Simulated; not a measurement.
# WC-type LuBi

Method: r²SCAN, scalar-relativistic; no spin polarisation; PAW, 500 eV, Γ-centred 10×10×10 mesh, 0.05 eV Gaussian smearing. The datasets are the program's generated set soft_2.

```yaml
crystal:
  lattice:
    - [4.27008, 0.00000, 0.00000]
    - [-2.13504, 3.69800, 0.00000]
    - [0.00000, 0.00000, 3.90806]
  atoms:
    - { symbol: Lu, position: [0.00000, 0.00000, 0.00000] }
    - { symbol: Bi, position: [0.66667, 0.33333, 0.50000] }
```

This is a trial structure: such lanthanide and actinide compounds mostly take the rock-salt structure.

Cell and atoms are those of this level's equilibrium.

The cell has space group P-6m2 (read at 0.01 Å). In it the stress is 0.00, 0.00, -0.07, 0.00, 0.00, 0.00 GPa and the largest force component 0.000 eV/Å. Each change below starts from this cell, without further relaxation. Stress is in GPa, positive in compression, in the order xx, yy, zz, yz, xz, xy; energies are counted from the cell above and are free energies with the smearing's entropy, which match forces and stress in a metal.

**Question.** What happens when atom 1 (Lu) is moved by 0.02 Å along z?

**Answer.** The energy changes by 0.4 meV per cell, and the force on it along the shift is -0.0377 eV/Å (−F/u = 1.88 eV/Å²). Stress: 0.00, 0.00, -0.04, 0.00, 0.00, 0.00.
```
atom  Fx (eV/Å)     Fy      Fz
 Lu1      0.000  0.000  -0.038
 Bi2      0.000  0.000   0.038
```

**Question.** What stress follows from an engineering strain of -2 % in yz, atoms carried along?

**Answer.** 0.03, 0.03, -0.05, 0.34, 0.00, 0.00 GPa; the energy changes by 1.3 meV per cell.
The change of the stress over the strain gives a clamped-atom stiffness of about 16.8 GPa for this component.
In a harmonic crystal the energy would rise by V(½Cε² − σ₀ε), with σ₀ the stress of the unstrained cell, = 1.3 meV, which matches.

**Question.** All atoms and the cell are disturbed at random:
```xyz
2
Lattice="4.3154 0.0287 -0.0667 -2.1328 3.6647 0.0540 -0.0610 0.0218 3.8781" Properties=species:S:1:pos:R:3 pbc="T T T"
Lu   -0.0626   -0.0073    0.0198
Bi    2.1981    1.2589    1.8928
```
Give the energy change, the stress and the forces.

**Answer.** 43.3 meV per cell; stress -0.48, 0.82, 1.60, -0.48, 0.44, -1.48 GPa.
```
atom  Fx (eV/Å)      Fy      Fz
 Lu1      0.488   0.029  -0.038
 Bi2     -0.488  -0.029   0.038
```

For elements this heavy, spin–orbit coupling would shift levels and gaps; it isn't included here.

Time and hardware: 4 timed runs behind this (r2SCAN single point; inputs of 2 atoms) took 35 s to 1.8 min of wall time each, on 2 threads of Arm Neoverse V2. Launch command: `dft run input.yaml --threads 2 --pin off --max-ram 2662MiB --backend cpu --events-out ev --progress --plain --runs-dir out`. The hosts were shared with other jobs. The program was a development build.
